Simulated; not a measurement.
Input

```yaml
crystal:
  lattice:
    - [3.2318821451, 0.0, 0.0]
    - [-1.6159410725, 2.7988920397, 0.0]
    - [0.0, 0.0, 5.1741041053]
  atoms:
    - { symbol: Zr, position: [0.3333333333, 0.6666666667, 0.25] }
    - { symbol: Zr, position: [0.6666666667, 0.3333333333, 0.75] }
hamiltonian:
  xc: pbe
  pseudopotentials:
    kind: paw
    paw:
      Zr: "pseudopotentials/Zr.paw"
basis:
  ecutwfc: 420
  fft_grid_basis: typed
kpoints:
  mp_grid: { grid: [11, 11, 6], shift: [0, 0, 0] }
magnetization:
  spin_polarized: false
scf:
  occupations: { method: cold, width: 0.2 }
  lower_state_search: "off"
output:
  stress: true
```

Output

```
Engine: dft, x86_64-unknown-linux-gnu
Pseudopotentials: kind: paw
Pseudopotential: Zr, paw, valence charge 12, recommended cutoff 420 eV (normal) 
Functional definition: PBE
  parameter kappa = 0.804
  parameter beta = 0.06672455060314922
  exchange = pbe_x(kappa = kappa, mu = beta*pi^2/3)
  correlation = pbe_c(beta = beta)
Crystal: 2 atoms, lattice volume = 46.803 Å³
Basis set: ecut = 420 eV, 941 PW (Γ)
Bands: 16, of which v1, the nominal top of the filled ones, is band 12 counted from 1 (11 counted from 0)
Symmetry: 24 space group operations
Space group: P63/mmc (ITA 194), of the structure as read, at distance tolerance 3.6e-5 Å
k-points: 64 of 726
Non-local potential: Zr, projectors of the file, l = 0: 3, l = 1: 2, l = 2: 2, l = 3: 2
PAW form: soft (Blöchl's): semilocal exchange-correlation on the pseudo side does not see the compensation charge
PAW one-centre angular grid: Zr, 590 points (default); XC on 64 Gauss nodes
Initial density: superposition of atomic densities (neutral atoms: chi_scale 0, normalization atom), corrected by the library's trained network
Initial wavefunctions: pseudopotential atomic-orbital guess
Functional: x = pbe(κ = 0.804, μ = 0.2195149727645171), c = pbe(β = 0.06672455060314922)
SCF iter   1: F=—  HF=-8367.674555 eV  |F-HF|=—  |Δ(HF+E_count)|=         —  Δρ=3.01e-3  dr2=1.68e-3  ethr=1.77e-3  ⟨swp⟩=4.7  Hψ=4147  notcnv=0
SCF iter   2: F=—  HF=-8367.673777 eV  |F-HF|=—  |Δ(HF+E_count)|=   7.77e-4  S|Δr|=    0.00e0  Δρ=1.79e-3  dr2=6.47e-4  ethr=7.01e-6  ⟨swp⟩=2.8  Hψ=2281  notcnv=0
SCF iter   3: F=—  HF=-8367.674099 eV  |F-HF|=—  |Δ(HF+E_count)|=   3.22e-4  S|Δr|=    0.00e0  Δρ=2.82e-4  dr2=2.62e-5  ethr=2.70e-6  ⟨swp⟩=3.0  Hψ=1821  notcnv=0
SCF iter   4: F=—  HF=-8367.674094 eV  |F-HF|=—  |Δ(HF+E_count)|=   5.49e-6  S|Δr|=    0.00e0  Δρ=9.80e-5  dr2=3.78e-6  ethr=1.09e-7  ⟨swp⟩=2.8  Hψ=1705  notcnv=0
SCF iter   5: F=-8367.674093 eV  HF=-8367.674093 eV  |F-HF|=8.13e-10  |Δ(HF+E_count)|=   9.93e-8  S|Δr|=    0.00e0  Δρ=1.46e-5  dr2=6.62e-8  ethr=4.17e-10  ⟨swp⟩=3.0  Hψ=4131  notcnv=0
SCF 1 converged in 5 iterations: F = -8367.674093 eV  dr2 = 6.62e-8
SCF converged after 5 iterations
Stability not checked: this state was not tested for a lower state beside it, because cold or Methfessel-Paxton smearing, or corrected tetrahedra, fill the levels in a way that the test cannot read (fill_not_monotonic; see scf.lower_state_search)
Free energy (F): -8367.674093 eV
Harris-Foulkes:  -8367.674093 eV  (|F-HF|=8.13e-10)
Internal energy: -8367.667303 eV  (E = F + TS)
E sigma→0 (E₀):  -8367.671830 eV
Entropy (-TS):   -0.006791 eV (-3.395 meV/atom)
Fermi energy:    13.924375 eV
--- Per-component energies (eV) ---
  E_band       = -195.790221
  E_kinetic    = 664.940701
  E_local      = -1258.512811  (includes V_loc(G=0)·N_el)
  E_nonlocal   = 161.023661
  E_hartree    = 389.518746
  E_xc         = -322.810836
  E_vxc        = -381.173738  (∫ρ·V_xc dr)
  E_paw        = -5908.226320  (= ΣΔE_a)
  E_vpaw       = -161.099712  (= ΣTr[D̂ρ^β])
  E_aug_tail   = 0.000049  (compensation charges beyond the density's cutoff)
  E_ewald      = -2093.600492
  E_smearing   = -0.006791  (= −TS)
  E_closure    = 0.000000  (closes the sum)
  Σ components = -8367.674093   (vs F -8367.674093, Δ=0.00e0)
--- Stress (GPa, compression-positive) ---
       -0.039612      -0.000000       0.000000
       -0.000000      -0.039612       0.000000
        0.000000       0.000000      -0.223058
  P = ⅓ Tr σ = -0.1008 GPa (-1.008 kbar)
```

Command:

```sh
dft run input.yaml --threads 1 --pin off --max-ram 3584MiB --backend cpu --events-out ev --progress --plain --runs-dir out
```

On 1 thread of Intel(R) Xeon(R) Platinum 8259CL CPU @ 2.50GHz (Skylake/Cascade Lake) (shared host) this took about 3.3 s of wall time and 3.3 s of CPU time.
